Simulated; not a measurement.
Level of theory: DFT PBE, scalar-relativistic, plane waves, PAW. All cells share a 420 eV cutoff and Γ-centred k meshes spaced about 0.3 Å⁻¹ or finer (0.25 for metals, 2π included). No spin polarisation in the final relaxations.

All energies are static (0 K, no zero-point motion). All come from trial cells, and lower structures may exist.

Question: Order these relaxed structures of SrHf2O5 by energy, lowest first, with the energy over the lowest of them.
A.

```
CELL_PARAMETERS angstrom
3.91176 0.00000 0.00000
0.00000 12.32240 0.00000
0.00000 0.00000 5.05397
ATOMIC_POSITIONS crystal
Sr 0.50000 0.00000 0.83791
Sr 0.00000 0.50000 0.16209
Hf 0.50000 0.65580 0.63740
Hf 0.50000 0.34420 0.63740
Hf 0.00000 0.15580 0.36260
Hf 0.00000 0.84420 0.36260
O 0.50000 0.62867 0.00512
O 0.50000 0.37133 0.00512
O 0.50000 0.50000 0.51090
O 0.00000 0.32469 0.50441
O 0.00000 0.67531 0.50441
O 0.00000 0.12867 0.99488
O 0.00000 0.87133 0.99488
O 0.00000 0.00000 0.48910
O 0.50000 0.82469 0.49559
O 0.50000 0.17531 0.49559
```

B.

```
CELL_PARAMETERS angstrom
1.98495 -5.53908 0.00000
1.98495 5.53908 0.00000
0.00000 0.00000 11.36060
ATOMIC_POSITIONS crystal
Sr 0.19128 0.80872 0.25000
Sr 0.80872 0.19128 0.75000
Hf 0.87013 0.12987 0.06393
Hf 0.87013 0.12987 0.43607
Hf 0.12987 0.87013 0.93607
Hf 0.12987 0.87013 0.56393
O 0.04510 0.95490 0.10072
O 0.04510 0.95490 0.39928
O 0.30959 0.69041 0.44601
O 0.30959 0.69041 0.05399
O 0.95490 0.04510 0.89928
O 0.95490 0.04510 0.60072
O 0.69041 0.30959 0.94601
O 0.69041 0.30959 0.55399
O 0.18128 0.81872 0.75000
O 0.81872 0.18128 0.25000
```

Answer: B (0 meV/atom), A (40 meV/atom). Forms: B Cmcm; A Pmmn. Counting O atoms around Hf and Sr (those within 1.25 times the shortest such distance or 1.15 times the sum of covalent radii; a plus sign parts nearer from farther groups): B has Sr 6, Hf 5+1; A has Sr 8, Hf 5.

These runs have no spin–orbit coupling, which can matter for Hf. With atoms moved at random, Cmcm and Pmmn came back. Some structure types and database cells were kept out of the candidates from the start, so a known form may be missing.

Cost: 4 of the runs behind this (PBE cell relaxation; inputs of 16 atoms) needed 31 s to 4 min of wall time each, on one thread of AMD EPYC 9R45 (Zen 5). Launch command: `dft run input.yaml --threads 1 --pin off --max-ram 2560MiB --backend cpu --events-out ev --progress --plain --runs-dir out`. The hosts were shared, so the times are rough. The program was a development build.
